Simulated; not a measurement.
The structure comes from a relaxation in the same program, started in the fluorite type, and has space group Fm-3m. Whether it is a known phase or the ground state wasn't checked.

Cu$_{2}$Te: DFT, PBE, all-electron PAW with datasets made for the crystal, scalar-relativistic.

```yaml
crystal:
  lattice:
    - [0.0, 3.0874236103, 3.0874236103]
    - [3.0874236103, 0.0, 3.0874236103]
    - [3.0874236103, 3.0874236103, 0.0]
  atoms:
    - { symbol: Te, position: [0.0, 0.0, 0.0] }
    - { symbol: Cu, position: [0.25, 0.25, 0.25] }
    - { symbol: Cu, position: [0.75, 0.75, 0.75] }
kpoints:
  mp_grid: { grid: [9, 9, 9] }
  band_path:
    path:
      - [0.0, 0.0, 0.0]
      - [0.5, 0.0, 0.5]
      - [0.625, 0.25, 0.625]
      - [0.375, 0.375, 0.75]
      - [0.0, 0.0, 0.0]
      - [0.5, 0.5, 0.5]
      - [0.5, 0.25, 0.75]
      - [0.5, 0.0, 0.5]
    npoints: 8
scf:
  occupations: { method: fermi_dirac, width: 0.08 }
hamiltonian:
  xc: pbe
  pseudopotentials: { kind: all_electron, datasets: crystal }
output:
  forces: true
  stress: true
  eigenvalues: true
  efg: { contact_densities: true }
```

Output:

```
hamiltonian.pseudopotentials.datasets: crystal makes datasets for this crystal and solves the spheres of its atoms anew in each pass: cutoff 240.0 eV, the density's 960.0 eV; for an error of 0.50 meV an atom under PBE, 1.5 meV for the cell; an energy difference from a run of another recipe may be off by several times the error for the cell, under r2SCAN by more, where some 0.1 meV an atom stays at smaller errors; Cu in spheres of 1.376 Å, 11 of its electrons in bands, 8 on its site; Te in spheres of 1.296 Å, 6 of its electrons in bands, 10 on its site; only band paths and densities of states list, in semicore columns, the levels of the semicore shells that are solved separately: 3s of Cu, 3p of Cu, 4d of Te
Te: output.efg is read without spin–orbit coupling, which moves field gradients at and beside such atoms by some per cent and up to a factor of two; PAW files take it under magnetization.noncollinear and magnetization.spin_orbit
Engine: dft
Pseudopotentials: kind: all_electron
Pseudopotential: Te, paw, valence charge 16, recommended cutoff 240 eV (normal), Koelling and Harmon's equation, gaussian nucleus
Pseudopotential: Cu, paw, valence charge 19, recommended cutoff 240 eV (normal), Koelling and Harmon's equation, gaussian nucleus
Functional definition: PBE
  parameter kappa = 0.804
  parameter beta = 0.06672455060314922
  exchange = pbe_x(kappa = kappa, mu = beta*pi^2/3)
  correlation = pbe_c(beta = beta)
Crystal: 3 atoms, lattice volume = 58.860 Å³
Basis set: ecut = 240 eV, 531 PW (Γ), exchange–correlation on 48×48×48 points (8 copies of the dense FFT grid, shifted against one another)
Bands: 18, of which v1, the nominal top of the filled ones, is band 14 counted from 1 (13 counted from 0)
Symmetry: 48 space group operations
Space group: Fm-3m (ITA 225), of the structure as read, at distance tolerance 3.9e-5 Å
k-points: 35 of 729
Non-local potential: Te, projectors of the file, l = 0: 1, l = 1: 1
Non-local potential: Cu, projectors of the file, l = 0: 1, l = 1: 1, l = 2: 2
PAW form: soft (Blöchl's): semilocal exchange-correlation on the pseudo side does not see the compensation charge
PAW one-centre angular grid: Te, 110 points (default); XC on its mesh's 1837 points in the sphere
PAW one-centre angular grid: Cu, 590 points (default); XC on its mesh's 1925 points in the sphere
Initial density: superposition of atomic densities (neutral atoms: chi_scale 0, normalization atom)
Initial wavefunctions: pseudopotential atomic-orbital guess
Functional: x = pbe(κ = 0.804, μ = 0.2195149727645171), c = pbe(β = 0.06672455060314922)
iter 1 solved again at ethr=2.38e-2 eV; its pass at ethr=1.00e-1 eV (dr2=6.65e0 eV) is discarded
SCF iter   1: F=—  HF=-274953.432702 eV  |F-HF|=—  |Δ(HF+E_count)|=         —  Δρ=7.84e-2  dr2=3.81e0  ethr=2.38e-2  ⟨swp⟩=3.4  Hψ=3689  notcnv=0
preconditioner: auto → Kerker (q_TF=auto, 2.411 Å⁻¹)  [metal: Δε(μ)=0.190 eV  Ē_g=6.590 eV  σ=0.080 eV  W_gap=0.49  n_scr=14 (ndim 8)  ℏωp=25.6 eV  f_vac=0.006  D(μ)=0.52/eV (n_scr^D=0)]
SCF iter   2: F=—  HF=-274953.574579 eV  |F-HF|=—  |Δ(HF+E_count)|=   1.42e-1  Δρ=2.92e-2  dr2=4.32e-1  ethr=1.36e-2  ⟨swp⟩=3.4  Hψ=1855  notcnv=0  defer=2
SCF iter   3: F=—  HF=-274952.670065 eV  |F-HF|=—  |Δ(HF+E_count)|=   9.05e-1  Δρ=2.30e-2  dr2=3.34e-1  ethr=1.54e-3  ⟨swp⟩=3.8  Hψ=1845  notcnv=0  defer=2
iter 4 solved again at ethr=9.00e-5 eV; its pass at ethr=1.19e-3 eV (dr2=2.52e-2 eV) is discarded
SCF iter   4: F=—  HF=-274952.584149 eV  |F-HF|=—  |Δ(HF+E_count)|=   8.59e-2  Δρ=5.88e-3  dr2=2.42e-2  ethr=9.00e-5  ⟨swp⟩=2.5  Hψ=2670  notcnv=0  defer=2
SCF iter   5: F=—  HF=-274952.584268 eV  |F-HF|=—  |Δ(HF+E_count)|=   1.18e-4  Δρ=2.39e-3  dr2=2.43e-3  ethr=8.65e-5  ⟨swp⟩=3.1  Hψ=1244  notcnv=0  defer=1
SCF iter   6: F=—  HF=-274952.593486 eV  |F-HF|=—  |Δ(HF+E_count)|=   9.22e-3  Δρ=2.11e-3  dr2=2.24e-3  ethr=8.67e-6  ⟨swp⟩=3.7  Hψ=1635  notcnv=0  defer=1
SCF iter   7: F=—  HF=-274952.593818 eV  |F-HF|=—  |Δ(HF+E_count)|=   3.32e-4  Δρ=9.21e-4  dr2=5.38e-4  ethr=7.99e-6  ⟨swp⟩=3.0  Hψ=1219  notcnv=0  defer=1
SCF iter   8: F=—  HF=-274952.593748 eV  |F-HF|=—  |Δ(HF+E_count)|=   7.00e-5  Δρ=2.47e-4  dr2=4.28e-5  ethr=1.92e-6  ⟨swp⟩=3.1  Hψ=1730  notcnv=0  defer=1
SCF iter   9: F=—  HF=-274952.593755 eV  |F-HF|=—  |Δ(HF+E_count)|=   6.93e-6  Δρ=1.42e-4  dr2=1.31e-5  ethr=1.53e-7  ⟨swp⟩=2.2  Hψ=1139  notcnv=0  defer=1
SCF iter  10: F=—  HF=-274952.593760 eV  |F-HF|=—  |Δ(HF+E_count)|=   5.33e-6  Δρ=2.91e-5  dr2=7.87e-7  ethr=4.69e-8  ⟨swp⟩=3.1  Hψ=1480  notcnv=0
SCF iter  11: F=-274952.593761 eV  HF=-274952.593761 eV  |F-HF|=7.44e-8  |Δ(HF+E_count)|=   2.87e-7  Δρ=1.12e-5  dr2=8.02e-8  ethr=2.81e-9  ⟨swp⟩=3.0  Hψ=1284  notcnv=0
SCF 1 converged in 11 iterations: F = -274952.593760 eV  dr2 = 8.02e-8
  Residual-converged pass: ⟨swp⟩=4.1  Hψ=2025  notcnv=0  max |occ|·‖R‖ = 6.3e-6 eV (tolerance 6.5e-6 eV)  dr2=7.88e-8  dr2_onsite=9.02e-8  max |Δocc| = 1.3e-8
  greatest PAW one-centre occupation: 0.949 electrons in one spin orbital (limit 2), on the Cu atom at site 2 (counted from 0), in its partial waves of l = 2
NSCF: frozen V_eff on 57 k-points
SCF converged after 11 iterations
Free energy (F): -274952.593760 eV
Harris-Foulkes:  -274952.593760 eV  (|F-HF|=7.44e-8)
Internal energy: -274952.587619 eV  (E = F + TS)
E sigma→0 (E₀):  -274952.590689 eV
Entropy (-TS):   -0.006141 eV (-2.047 meV/atom)
Past the cutoff: the bands carry plane waves up to 1.75 times it, of which those up to 1.5 times it add -0.000446 eV an atom, each by itself; the spheres take 0.000270 eV an atom off the energy for waves past 1.75 times it
By the cutoff:   a pressure is off by up to 0.008 GPa (1.2 times the spheres' own share and the shells' term, over an atom's volume, and 0.004 GPa: a bound that held against runs at twice the plane waves)
Past the cutoffs: a stress includes 0.0035 GPa for waves and charges beyond them, in addition to the slope of what the spheres take
In the spheres:  the bands' charges fall short by 1.8e-7 e at most (sound up to 1e-3), those of shells solved beside the bands by 4.7e-7 e (sound up to 5e-4)
Fermi energy:    13.507775 eV
--- Per-component energies (eV) ---
  The terms above E_closure are by the made datasets' own strengths, without shells solved beside the bands.
--- Forces (eV/Å), atoms counted from 1 ---
  atom   1  Te    -0.00000000     0.00000000     0.00000000
  atom   2  Cu     0.00000000     0.00000000    -0.00000000
  atom   3  Cu     0.00000000     0.00000000     0.00000000
  max |Σ_I F_I| component: 5.85e-18 eV/Å
--- Stress (GPa, compression-positive) ---
       -0.024631      -0.000000       0.000000
       -0.000000      -0.024631      -0.000000
       -0.000000      -0.000000      -0.024631
  P = ⅓ Tr σ = -0.0246 GPa (-0.246 kbar)
  It holds what live shells' own plane waves past their cutoff add
--- PAW observables at the nuclei: V_zz in 10²¹ V/m², potentials from the cell's mean, atoms counted from 1 ---
  atom   1  Te V_zz =    +0.000000   η = 0.0000   by run symmetry: forbidden
            electrostatic potential = -8649.308623 V   contact ρ = 1468544.700720 e/Å³
  atom   2  Cu V_zz =    -0.000000   η = 0.0000   by run symmetry: forbidden
            electrostatic potential = -3758.341866 V   contact ρ = 147619.652512 e/Å³
  atom   3  Cu V_zz =    -0.000000   η = 0.0000   by run symmetry: forbidden
            electrostatic potential = -3758.341866 V   contact ρ = 147619.652512 e/Å³
--- Band table (eV; the first three rows and the last of 35) ---
  k-point 0: bands = ["0.0032", "8.6741", "8.6741", "8.6741", "9.9103", "9.9103", "10.7986", "10.7986", "10.7986", "11.1075", "11.1075", "13.3032", "13.5764", "13.5764", "13.5764", "15.8160"]
  k-point 1: bands = ["0.0896", "8.4625", "8.6920", "8.6920", "9.9365", "9.9365", "10.7571", "10.7742", "10.7742", "11.0549", "11.0549", "12.4257", "13.3902", "13.3902", "14.0337", "15.8586"]
  k-point 2: bands = ["0.3264", "7.8891", "8.7382", "8.7382", "10.0162", "10.0162", "10.6479", "10.7013", "10.7013", "10.9150", "10.9150", "11.5291", "13.0766", "13.0766", "13.8458", "16.6638"]
  k-point 34: bands = ["1.2118", "7.1909", "7.6022", "8.8207", "10.1177", "10.1683", "10.1804", "10.5187", "10.5526", "10.6372", "10.7145", "10.7969", "11.3027", "11.3598", "16.2888", "16.7709"]
```

The run behind this (3 atoms in its input) took 21 s of wall time on one thread (processor not recorded). The program was a development build.
